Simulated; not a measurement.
Al2GaN3: rattling a relaxed structure

The cell was found from a structure generator's guess, not taken from experiment.

Computed with DFT PBE, scalar-relativistic, plane waves, PAW. Settings: cutoff 420 eV, Γ-centred mesh 12×12×4 on the computed 6-atom cell, Gaussian smearing of 0.02 eV; no spin polarisation.

The cell below (6 atoms, space group P3m1 (No. 156)) is relaxed within its symmetry.

```
Al Ga N
1.0
     3.14762    0.00000    0.00000
    -1.57381    2.72592    0.00000
     0.00000    0.00000    7.71144
Al Ga N
2 1 3
Direct
  0.00000 0.00000 0.00245
  0.66667 0.33333 0.33044
  0.33333 0.66667 0.66708
  0.33333 0.66667 0.92354
  0.66667 0.33333 0.57646
  0.00000 0.00000 0.25004
```

For the test a repeat of it with 12 atoms (edges 3.15, 5.45, 7.71 Å) was strained at random (σ = 1.5 % a component), the atoms were moved at random (σ = 0.05 Å), and all was relaxed again on a coarse 4×4×2 mesh (in the run’s order of axes) with 0.10 eV smearing, with no symmetry imposed.

Question: What happens?

Answer: It returns, within 1 meV/atom of the unmoved cell on that mesh and with the same symmetry when read at 0.1 Å (Cm at 0.01 Å, so small strains and shifts remain). No instability shows in this cell; modes of other wave vectors, which need another repeat, aren't tested. Another cell of Al2GaN3 relaxed alike, in P31m, lies 16 meV/atom lower, so this cell isn't the stable form at this level.

Wall-clock times, where recorded: PBE single point (12 atoms), 9.6 s; PBE cell relaxation (3 runs, 6 to 12 atoms), 42 to 71 s each. They ran on one thread of Arm Neoverse V1. Launch command: `dft run input.yaml --threads 1 --pin off --max-ram 2560MiB --backend cpu --events-out ev --progress --plain --runs-dir out`. This isn't a like-for-like benchmark. The hosts were shared with other jobs. The program was a development build.
